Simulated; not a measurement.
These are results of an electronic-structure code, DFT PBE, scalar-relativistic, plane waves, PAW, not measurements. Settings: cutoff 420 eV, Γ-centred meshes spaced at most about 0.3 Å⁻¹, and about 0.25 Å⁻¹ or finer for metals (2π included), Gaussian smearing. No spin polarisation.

These are static total energies at zero pressure.

Two relaxed structures of BC7:

1.

```cif
data_structure
_symmetry_space_group_name_H-M 'P6/mmm'
_symmetry_Int_Tables_number 191
_cell_length_a 5.0465
_cell_length_b 5.0465
_cell_length_c 8.6307
_cell_angle_alpha 90.000
_cell_angle_beta 90.000
_cell_angle_gamma 120.000
_cell_volume 190.35
loop_
_atom_site_label
_atom_site_type_symbol
_atom_site_symmetry_multiplicity
_atom_site_Wyckoff_symbol
_atom_site_fract_x
_atom_site_fract_y
_atom_site_fract_z
_atom_site_occupancy
B1 B 2 c 0.33333 0.66667 0.00000 1
C1 C 6 m 0.83335 0.16665 0.50000 1
C2 C 2 d 0.33333 0.66667 0.50000 1
C3 C 6 l 0.84045 0.68089 0.00000 1
```

2.

```cif
data_structure
_symmetry_space_group_name_H-M 'P-4m2'
_symmetry_Int_Tables_number 115
_cell_length_a 2.5146
_cell_length_b 2.5146
_cell_length_c 7.5000
_cell_angle_alpha 90.000
_cell_angle_beta 90.000
_cell_angle_gamma 90.000
_cell_volume 47.42
loop_
_atom_site_label
_atom_site_type_symbol
_atom_site_symmetry_multiplicity
_atom_site_Wyckoff_symbol
_atom_site_fract_x
_atom_site_fract_y
_atom_site_fract_z
_atom_site_occupancy
B1 B 1 a 0.00000 0.00000 0.00000 1
C1 C 2 f 0.50000 0.50000 0.25852 1
C2 C 2 g 0.50000 0.00000 0.38111 1
C3 C 2 g 0.50000 0.00000 0.85694 1
C4 C 1 d 0.00000 0.00000 0.50000 1
```

Problem. Which form is favoured at zero pressure, and by what margin per atom?

Solution. Cell 1 is lower, by 66 meV/atom. Cell 1 has space group P6/mmm (No. 191), 11.9 Å³/atom and no gap on its mesh; cell 2 has B and C ordered on diamond sites, space group P-4m2 (No. 115), 5.9 Å³/atom and no gap. Counting C atoms around B (those within 1.25 times the shortest such distance or 1.15 times the sum of covalent radii, 1.27 where that leaves under three), cell 1 has B 3 and cell 2 has B 4. Cell 1 and cell 2 both hold C–C nets. Even the lower one lies +0.13 eV/atom against the reference forms of the elements (uncorrected), so neither is stable at this level. Origin: cell 1, invented; cell 2, invented, matching a Materials Project cell.

Weakly bound directions are ill-defined at this level, which has no dispersion term (P6/mmm), and this can change margins and order among such cells. In P-4m2 an odd number of electrons in the primitive cell allows no gap without spin; a larger cell or a magnetic state could open one. Cells relaxed within their symmetry can be saddle points.
